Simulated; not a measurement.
# HfBi3O, before and after

The guess for HfBi3O was made by a generator: random cell by space group and Wyckoff sites (Amm2, No. 38). Its size is a rough estimate.

start.cif

```cif
data_structure
_symmetry_space_group_name_H-M 'Amm2'
_symmetry_Int_Tables_number 38
_cell_length_a 5.6241
_cell_length_b 8.9431
_cell_length_c 5.1185
_cell_angle_alpha 90.000
_cell_angle_beta 90.000
_cell_angle_gamma 90.000
_cell_volume 257.44
loop_
_atom_site_label
_atom_site_type_symbol
_atom_site_symmetry_multiplicity
_atom_site_Wyckoff_symbol
_atom_site_fract_x
_atom_site_fract_y
_atom_site_fract_z
_atom_site_occupancy
Hf1 Hf 2 b 0.50000 0.00000 0.49799 1
Bi1 Bi 4 d 0.00000 0.26894 0.88861 1
Bi2 Bi 2 a 0.00000 0.00000 0.10073 1
O1 O 2 a 0.00000 0.00000 0.39845 1
```

These are results of DFT PBE, scalar-relativistic, plane waves, PAW, not measurements. Cutoff 420 eV, Gaussian smearing, Γ-centred meshes. Cell and atoms relax first on a coarse mesh, the cell is then made exact in the group found at 0.06 to 0.08 Å, and last on a converged mesh; the steps can't lower the symmetry of their start. No spin polarisation.

end.cif

```cif
data_structure
_symmetry_space_group_name_H-M 'Amm2'
_symmetry_Int_Tables_number 38
_cell_length_a 3.2717
_cell_length_b 11.8738
_cell_length_c 7.1942
_cell_angle_alpha 90.000
_cell_angle_beta 90.000
_cell_angle_gamma 90.000
_cell_volume 279.47
loop_
_atom_site_label
_atom_site_type_symbol
_atom_site_symmetry_multiplicity
_atom_site_Wyckoff_symbol
_atom_site_fract_x
_atom_site_fract_y
_atom_site_fract_z
_atom_site_occupancy
Hf1 Hf 2 b 0.50000 0.00000 0.54071 1
Bi1 Bi 4 d 0.00000 0.22794 0.68076 1
Bi2 Bi 2 a 0.00000 0.00000 0.93574 1
O1 O 2 a 0.00000 0.00000 0.38765 1
```

The symmetry stays Amm2 (No. 38). The volume per atom grows by 8.6 %, from 25.7 to 27.9 Å³. The shortest distance goes from 1.52 Å (Bi–O) to 1.97 Å (Hf–O). The end is written in a standard setting, so origin, axes and order of atoms can differ from the start's.

```
Volume per atom                           : 27.95 Å³
Density                                   : 9.76 g/cm³
Energy over the elements                  : −0.83 eV/atom
Gap on the 10×6×6 mesh of the 5-atom cell : 0 eV (a metal)
```

The zero of energy is the elements' standard structures at the same level (O₂ as a molecule); no fitted shifts are applied.

The last run used Gaussian smearing of 0.10 eV. These runs have no spin–orbit coupling, which can matter for Bi and Hf. A structure relaxed within its symmetry needn't be a true minimum. Another cell of the same search, in P4/nmm, lies 96 meV/atom lower, so this cell isn't the stable form at this level.

Run times: 4 of the runs behind this (inputs of 5 to 10 atoms; 1 unconverged or failed) lasted 3.4 to 8.8 min of wall time each, on one thread of Arm Neoverse V2. Launch command: `dft run input.yaml --threads 1 --pin off --max-ram 2560MiB --backend cpu --events-out ev --progress --plain --runs-dir out`. The hosts were shared, and the program was a development build.
